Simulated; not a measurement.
Zr2Al: predicting SCF behaviour

We look at Zr2Al: a generated cell with substituted elements and displaced atoms (not relaxed), with 6 atoms per cell.

```
CELL_PARAMETERS angstrom
-3.05130 3.04915 2.59057
3.07955 -3.04124 2.61446
3.10483 3.09478 -2.58130
ATOMIC_POSITIONS crystal
Al 0.25707 0.26643 0.01900
Al 0.76767 0.75788 0.01586
Zr 0.65118 0.13648 0.83142
Zr 0.16140 0.33797 0.51121
Zr 0.32045 0.82384 0.14724
Zr 0.82569 0.65496 0.50354
```

Site labels below count the atoms in this order, from 1.

Method: DFT, PBE, PAW, plane waves, scalar-relativistic in a development build ahead of 0.2.0.

```json
{
 "Plane-wave cutoff": "420 eV",
 "k-point mesh": "5×5×5 (Γ-centred)",
 "Occupations": "Fermi–Dirac smearing, 0.1 eV",
 "Valence electrons": "54",
 "Spin": "off"
}
```

The starting density is a sum of atomic densities corrected by a trained network, so it is already close to self-consistency.

Default run: converged in 7 iterations, with no gap on the k-mesh. The search for lower states is off, and runs that name a mixer don't switch to direct minimisation.

(1) Outcome with Anderson, β 0.5, history 12, no preconditioner (limit 100 iterations)?

(2) What happens with Methfessel–Paxton smearing, width 0.05 eV (limit 100 iterations)?

(3) Change to Anderson, β 0.8, backtracking line search (limit 100 iterations). Does it converge, and to what?

(4) Change to Broyden, β 1.2, history 8 (limit 100 iterations). Does it converge, and to what?

(5) Rank these settings by the iterations they needed, fewest first.
A. default SCF settings
B. Anderson, β 0.5, history 12, no preconditioner
C. Broyden, β 0.3, history 3, no preconditioner
D. Anderson, β 0.8, backtracking line search
E. Anderson, β 0.02, history 4, no preconditioner

## Answers

(1) Converged in 9 iterations: the same free energy.

(2) Converged in 7 iterations: free energy shifted by +21.0 meV/atom, zero-width estimate shifted by +1.6 meV/atom, forces change by up to 0.055 eV/Å.

(3) Converged in 6 iterations: the same free energy.

(4) Input refused. invalid value for `scf.mixing.beta`: must be finite and in (0, 1]; got 1.2

(5) D (6), A (7), B (9), C (11), E (37).

Run times: 6 of the runs behind this (inputs of 6 atoms) took 9.9 to 31 s of wall time each (median 12 s), on 2 threads of Arm Neoverse V2. Launch command: `dft run input.yaml --threads 2 --pin off --max-ram 5120MiB --backend cpu --events-out ev --progress --plain --runs-dir out`. The hosts were shared with other jobs, which can slow a run.
